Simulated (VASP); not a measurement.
# PbSe: parallel tempering

PbSe, Fm-3m (no. 225), 8 atoms in the cell. PBE, parallel tempering; PAW potentials Pb, Se (PBE set).

Ensemble: parallel tempering; Temperatures (K): 300, 330, 363, 399; Steps between swap attempts: 5.

## Input

01/INCAR:
```
GGA = PE
PREC = Normal
ENCUT = 210
EDIFF = 1e-05
NELMIN = 4
NELM = 60
ALGO = Normal
LREAL = Auto
LASPH = .TRUE.
ISMEAR = 0
SIGMA = 0.05
ISYM = 0
LWAVE = .FALSE.
LCHARG = .FALSE.
IBRION = 0
NSW = 397
POTIM = 3.0
ISIF = 2
RANDOM_SEED = 869797 0 0
MDALGO = 1
ANDERSEN_PROB = 0.1
IMAGES = 4
LTEMPER = .TRUE.
NTEMPER = 5
TEBEG = 300
TEEND = 300
```

02/INCAR:
```
GGA = PE
PREC = Normal
ENCUT = 210
EDIFF = 1e-05
NELMIN = 4
NELM = 60
ALGO = Normal
LREAL = Auto
LASPH = .TRUE.
ISMEAR = 0
SIGMA = 0.05
ISYM = 0
LWAVE = .FALSE.
LCHARG = .FALSE.
IBRION = 0
NSW = 397
POTIM = 3.0
ISIF = 2
RANDOM_SEED = 869798 0 0
MDALGO = 1
ANDERSEN_PROB = 0.1
IMAGES = 4
LTEMPER = .TRUE.
NTEMPER = 5
TEBEG = 330
TEEND = 330
```

03/INCAR:
```
GGA = PE
PREC = Normal
ENCUT = 210
EDIFF = 1e-05
NELMIN = 4
NELM = 60
ALGO = Normal
LREAL = Auto
LASPH = .TRUE.
ISMEAR = 0
SIGMA = 0.05
ISYM = 0
LWAVE = .FALSE.
LCHARG = .FALSE.
IBRION = 0
NSW = 397
POTIM = 3.0
ISIF = 2
RANDOM_SEED = 869799 0 0
MDALGO = 1
ANDERSEN_PROB = 0.1
IMAGES = 4
LTEMPER = .TRUE.
NTEMPER = 5
TEBEG = 363
TEEND = 363
```

04/INCAR:
```
GGA = PE
PREC = Normal
ENCUT = 210
EDIFF = 1e-05
NELMIN = 4
NELM = 60
ALGO = Normal
LREAL = Auto
LASPH = .TRUE.
ISMEAR = 0
SIGMA = 0.05
ISYM = 0
LWAVE = .FALSE.
LCHARG = .FALSE.
IBRION = 0
NSW = 397
POTIM = 3.0
ISIF = 2
RANDOM_SEED = 869800 0 0
MDALGO = 1
ANDERSEN_PROB = 0.1
IMAGES = 4
LTEMPER = .TRUE.
NTEMPER = 5
TEBEG = 399
TEEND = 399
```

INCAR:
```
GGA = PE
PREC = Normal
ENCUT = 210
EDIFF = 1E-5
NELMIN = 4
NELM = 60
ALGO = Normal
LREAL = Auto
LASPH = T
ISMEAR = 0
SIGMA = 0.05
ISYM = 0
LWAVE = F
LCHARG = F
IBRION = 0
NSW = 397
POTIM = 3.0
ISIF = 2
RANDOM_SEED = 869797 0 0
MDALGO = 1
ANDERSEN_PROB = 0.1
IMAGES = 4
LTEMPER = T
NTEMPER = 5
TEBEG = 300
TEEND = 300
```

KPOINTS:
```
k-points
0
Monkhorst-Pack
  2 2 2
```

01/POSCAR:
```
PbSe
1.0
    6.1213000000      0.0000000000      0.0000000000
    0.0000000000      6.1213000000      0.0000000000
    0.0000000000      0.0000000000      6.1213000000
Pb Se
4 4
Direct
    0.0000000000      0.0000000000      0.0000000000
    0.0000000000      0.5000000000      0.5000000000
    0.5000000000      0.0000000000      0.5000000000
    0.5000000000      0.5000000000      0.0000000000
    0.5000000000      0.0000000000      0.0000000000
    0.5000000000      0.5000000000      0.5000000000
    0.0000000000      0.0000000000      0.5000000000
    0.0000000000      0.5000000000      0.0000000000
```

02/POSCAR:
```
PbSe
1.0
    6.1213000000      0.0000000000      0.0000000000
    0.0000000000      6.1213000000      0.0000000000
    0.0000000000      0.0000000000      6.1213000000
Pb Se
4 4
Direct
    0.0000000000      0.0000000000      0.0000000000
    0.0000000000      0.5000000000      0.5000000000
    0.5000000000      0.0000000000      0.5000000000
    0.5000000000      0.5000000000      0.0000000000
    0.5000000000      0.0000000000      0.0000000000
    0.5000000000      0.5000000000      0.5000000000
    0.0000000000      0.0000000000      0.5000000000
    0.0000000000      0.5000000000      0.0000000000
```

03/POSCAR:
```
PbSe
1.0
    6.1213000000      0.0000000000      0.0000000000
    0.0000000000      6.1213000000      0.0000000000
    0.0000000000      0.0000000000      6.1213000000
Pb Se
4 4
Direct
    0.0000000000      0.0000000000      0.0000000000
    0.0000000000      0.5000000000      0.5000000000
    0.5000000000      0.0000000000      0.5000000000
    0.5000000000      0.5000000000      0.0000000000
    0.5000000000      0.0000000000      0.0000000000
    0.5000000000      0.5000000000      0.5000000000
    0.0000000000      0.0000000000      0.5000000000
    0.0000000000      0.5000000000      0.0000000000
```

04/POSCAR:
```
PbSe
1.0
    6.1213000000      0.0000000000      0.0000000000
    0.0000000000      6.1213000000      0.0000000000
    0.0000000000      0.0000000000      6.1213000000
Pb Se
4 4
Direct
    0.0000000000      0.0000000000      0.0000000000
    0.0000000000      0.5000000000      0.5000000000
    0.5000000000      0.0000000000      0.5000000000
    0.5000000000      0.5000000000      0.0000000000
    0.5000000000      0.0000000000      0.0000000000
    0.5000000000      0.5000000000      0.5000000000
    0.0000000000      0.0000000000      0.5000000000
    0.0000000000      0.5000000000      0.0000000000
```

Commands:
```
cat potpaw_PBE.64/Pb/POTCAR potpaw_PBE.64/Se/POTCAR > POTCAR
mpirun -np 4 vasp_std > vasp.out
```

## Result

Mean potential energy by target temperature, over all images (they swap their temperatures):

| Target temperature (K) | Mean potential energy (eV/atom) |
|---|---|
| 300 | -4.3597 |
| 330 | -4.3565 |
| 363 | -4.3514 |
| 399 | -4.3469 |

01/OSZICAR:
```
N       E                     dE             d eps       ncg     rms          rms(c)
DAV:   1     0.131928713867E+03    0.13193E+03   -0.87865E+03   200   0.611E+02
DAV:   2    -0.239487712834E+02   -0.15588E+03   -0.15458E+03   260   0.149E+02
DAV:   3    -0.356692506258E+02   -0.11720E+02   -0.11691E+02   214   0.476E+01
DAV:   4    -0.359786474975E+02   -0.30940E+00   -0.30910E+00   304   0.757E+00
DAV:   5    -0.359803966297E+02   -0.17491E-02   -0.17487E-02   246   0.693E-01    0.144E+01
DAV:   6    -0.351575470212E+02    0.82285E+00   -0.23775E+00   248   0.519E+00    0.843E+00
DAV:   7    -0.351661350461E+02   -0.85880E-02   -0.78913E-01   244   0.306E+00    0.356E+00
DAV:   8    -0.351609043246E+02    0.52307E-02   -0.88817E-02   296   0.114E+00    0.100E+00
DAV:   9    -0.351618041156E+02   -0.89979E-03   -0.28234E-03   238   0.271E-01    0.328E-01
DAV:  10    -0.351618734540E+02   -0.69338E-04   -0.57818E-04   272   0.110E-01    0.413E-02
DAV:  11    -0.351619221413E+02   -0.48687E-04   -0.20469E-04   240   0.598E-02    0.820E-02
DAV:  12    -0.351619195578E+02    0.25835E-05   -0.13711E-05   172   0.165E-02
[... left out ...]
    396 T=   412. E= -.34447335E+02 F= -.34820155E+02 E0= -.34820155E+02  EK= 0.37282E+00 SP= 0.00E+00 SK= 0.00E+00
[... last step whole ...]
       N       E                     dE             d eps       ncg     rms          rms(c)
DAV:   1    -0.348215316790E+02   -0.13723E-02   -0.27996E-01   200   0.248E+00    0.256E-01
DAV:   2    -0.348233047222E+02   -0.17730E-02   -0.19254E-02   272   0.583E-01    0.705E-02
DAV:   3    -0.348232811608E+02    0.23561E-04   -0.23699E-04   255   0.785E-02    0.515E-02
DAV:   4    -0.348232657383E+02    0.15422E-04   -0.66089E-05   272   0.390E-02    0.181E-02
DAV:   5    -0.348232675157E+02   -0.17774E-05   -0.14383E-05   168   0.177E-02
    397 T=   469. E= -.34399221E+02 F= -.34823268E+02 E0= -.34823268E+02  EK= 0.42405E+00 SP= 0.00E+00 SK= 0.00E+00
```

Limits: 1191 fs of 8 atoms are too short for converged averages.

VASP 6.6.1 took 1324 s on 4 cores (Intel Xeon 6975P-C (Granite Rapids)), a shared host.
